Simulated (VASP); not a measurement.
Runs of VASP 6.6.1 on CuF2. The structure is trigonal, space group P-3m1 (No. 164). The conventional cell has a = 2.937 Å, b = 2.937 Å, c = 4.737 Å, α = 90.00°, β = 90.00°, γ = 120.00°. Cu (site symmetry -3m) is surrounded by 6 F at 2.07 Å. Around F (site symmetry 3m) lie 3 Cu at 2.07 Å. The cell comes from a database or a generator and needn't be the stable form of this composition.

```tsv
share of exact exchange	gap on the mesh (eV)	pressure (GPa)	largest force (eV/Å)
0.3	none	-4.0	1.65
0.1	none	-0.2	1.30
0.4	none	(b)	(d)
0.5	none	(a)	1.98
0.25	none	(c)	1.57
0.15	none	-1.2	1.39
0.05	none	0.8	1.09
0.2	none	-2.1	1.48
```

Alike in all rows: task single point; level PBE0(alpha); potentials or basis VASP PAW PBE potentials, release 64 (Cu, F); no spin polarisation; cell as given; k mesh 5 × 5 × 3; cutoff (eV) 520; smearing fermi-dirac 0.05 eV; the mesh is coarse, so values aren't converged.

Task: Estimate the missing entries.

Result: (a) -7.4; (b) -5.7; (c) -3.1; (d) 1.82.

Caveats: all runs use coarse meshes; the PAW data sets were made with another functional, which shifts forces and pressure a little; an odd number of electrons without spin polarisation forces a metal; a magnetic or distorted state may lie lower; the run has no spin polarisation.

A gap of «none» marks a metal or a gap under the smearing width.

Run times: 8 timed runs behind this (PBE0(alpha) single point; inputs of 3 atoms) took 4.6 to 9.1 min of wall time each (median 6.1 min), on one MPI rank of Intel Xeon Platinum 8488C (Sapphire Rapids). Launch command: `mpirun -np 1 vasp_std > vasp.out`. The hosts were shared with other jobs, which can slow a run.
